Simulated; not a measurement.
## RhSb in the zincblende structure

Method: PBE, scalar-relativistic; no spin polarisation; PAW, 420 eV, Γ-centred 12×12×12 mesh, 0.05 eV Gaussian smearing. The datasets are the program's generated set soft_2.

```cif
data_structure
_symmetry_space_group_name_H-M 'P 1'
_symmetry_Int_Tables_number 1
_cell_length_a 4.1750
_cell_length_b 4.1750
_cell_length_c 4.1750
_cell_angle_alpha 60.000
_cell_angle_beta 60.000
_cell_angle_gamma 60.000
_cell_volume 51.46
loop_
_atom_site_label
_atom_site_type_symbol
_atom_site_fract_x
_atom_site_fract_y
_atom_site_fract_z
_atom_site_occupancy
Rh1 Rh 0.00000 0.00000 0.00000 1
Sb1 Sb 0.25000 0.25000 0.25000 1
```

This is a trial structure; measured cells of the compound in the Crystallography Open Database are in space group Pnma.

**Question.** Which orbitals carry the states at the Fermi level, and how many states are there?

**Answer.** Within 0.1 eV of it: Rh 4d 47 %, Sb 5p 44 % (shares among the projected shells). The density of states at the Fermi level is about 1.3 states/eV per cell, averaged over 0.3 eV.

Density of states (tetrahedra, averaged over 0.4 eV; states/eV per cell of 2 atoms; energy in eV from the Fermi level):

```csv
E (eV),DOS
-4.45,0.6
-4.05,3.7
-3.65,1.4
-3.25,6.1
-2.85,2.6
-2.45,0.7
-2.05,4.8
-1.65,5.2
-1.25,1.7
-0.85,1.3
-0.45,1.1
-0.05,1.3
0.35,1.4
0.75,1.5
1.15,1.4
1.55,1.3
1.95,1.2
2.35,1.1
2.75,0.7
3.15,0.5
3.55,0.3
3.95,0.2
4.35,0.0
4.75,0.0
5.15,0.5
```

Spin–orbit coupling, which matters for such heavy elements, is left out.

Timing: the PBE single point behind this (2 atoms in its input) took 23 s on 2 threads of Arm Neoverse V2, with a peak memory of 0.42 GiB. Launch command: `dft run input.yaml --threads 2 --pin off --max-ram 2662MiB --backend cpu --events-out ev --progress --plain --runs-dir out`. The host was shared, and the program was a development build.
